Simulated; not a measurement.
Level of theory: DFT PBE, scalar-relativistic, plane waves, PAW. All cells share a 420 eV cutoff and Γ-centred k meshes spaced at most about 0.3 Å⁻¹ (about 0.25 or finer for metals, 2π included). No spin polarisation.

These are static total energies at zero pressure.

Two relaxed structures of HfZr3Te8:

A.

Space group C2/m (No. 12). a = 13.755 Å, b = 7.942 Å, c = 9.876 Å, α = 90.00°, β = 134.12°, γ = 90.00°
| atom | site | symmetry | x | y | z |
| --- | --- | --- | --- | --- | --- |
| Zr | 2b | 2/m | 0.0000 | 0.5000 | 0.0000 |
| Zr | 4e | -1 | 0.2500 | 0.7500 | 0.0000 |
| Hf | 2a | 2/m | 0.0000 | 0.0000 | 0.0000 |
| Te | 4i | m | 0.7063 | 0.5000 | 0.7459 |
| Te | 4i | m | 0.2080 | 0.5000 | 0.7471 |
| Te | 8j | 1 | 0.9564 | 0.2484 | 0.7471 |

B.

Space group P-3m1 (No. 164). a = 3.972 Å, b = 3.972 Å, c = 28.346 Å, α = 90.00°, β = 90.00°, γ = 120.00°
```
atom  site  symmetry       x       y       z
  Zr    2c       3m.  0.0000  0.0000  0.7513
  Zr    1a      -3m.  0.0000  0.0000  0.0000
  Hf    1b      -3m.  0.0000  0.0000  0.5000
  Te    2d       3m.  0.3333  0.6667  0.8148
  Te    2d       3m.  0.3333  0.6667  0.0636
  Te    2d       3m.  0.3333  0.6667  0.3123
  Te    2d       3m.  0.3333  0.6667  0.5626
```

Question: Which placement of the atoms is lower in energy, and by how much?

Answer: They are level within the accuracy (under 1 meV/atom apart). The two share one framework of sites and differ in which element sits where. A has Zr and Hf ordered on cadmium iodide sites, space group C2/m (No. 12), 32.3 Å³/atom and no gap on its mesh; B has Zr and Hf ordered on cadmium iodide sites, space group P-3m1 (No. 164), 32.3 Å³/atom and no gap. Counting Te atoms around Hf and Zr (those within 1.25 times the shortest such distance or 1.15 times the sum of covalent radii, 1.27 where that leaves under three), A and B both have Hf 6, Zr 6. Both come from invented guesses.

For metals, differences of a few meV/atom aren't resolved. Weakly bound directions are ill-defined at this level, which has no dispersion term (C2/m, P-3m1), and this can change margins and order among such cells. These runs have no spin–orbit coupling, which can matter for Hf and Te. Cells relaxed within their symmetry can be saddle points.
